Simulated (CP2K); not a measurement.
**CrN in CP2K: the effect of functional**

The system is CrN.

```xyz
2
Lattice="2.5087 0.0000 0.0000 0.0000 2.5087 0.0000 0.0000 0.0000 2.5087" Properties=species:S:1:pos:R:3 pbc="T T T"
Cr    1.2543    1.2543    1.2543
N     0.0000    0.0000    0.0000
```

The cell was built by a generator and needn't be a form met in nature.

Alike in all runs:

```yaml
Program: CP2K 2026.2
Task: atomic charges
Potentials_or_basis: GTH_POTENTIALS Cr GTH-PBE-q14; POTENTIAL_UZH N GTH-PBE-q5; TZVP-MOLOPT-SR-GTH, TZVP-MOLOPT-PBE-GTH basis
Density_cutoff: 9184 eV
k_mesh: 11 × 11 × 11
Occupations: fermi-dirac, width 0.05 eV
Spin: collinear spin, ferromagnetic start
Starting_moments: "[3.0, 0.0] μB"
```

```tsv
functional	pressure (GPa)	moment (μB)
LDA	-17.6	0.88
PBEsol	-9.9	0.93
PW91	?	?
BLYP	14.9	0.88
revPBE	5.8	0.97
```

Q: What does the run with functional PW91 give?

A: Pressure 1.7 GPa; moment 0.94 μB.

Caveats: the potentials were made for another functional, which shifts forces and pressure; the basis of atomic orbitals isn't converged, which shifts pressures, moduli and gaps; a cell with one magnetic atom can't hold antiferromagnetic order, which such compounds often take.

Runs at the PBE level aren't shown here.

Run times: 5 timed runs behind this (inputs of 2 atoms) took 2.8 to 6 min of wall time each (median 4.2 min), on one thread of Arm Neoverse V1. Launch command: `OMP_NUM_THREADS=1 cp2k.psmp -i crn_charges.inp -o crn_charges.out`. The hosts were shared with other jobs, which can slow a run.
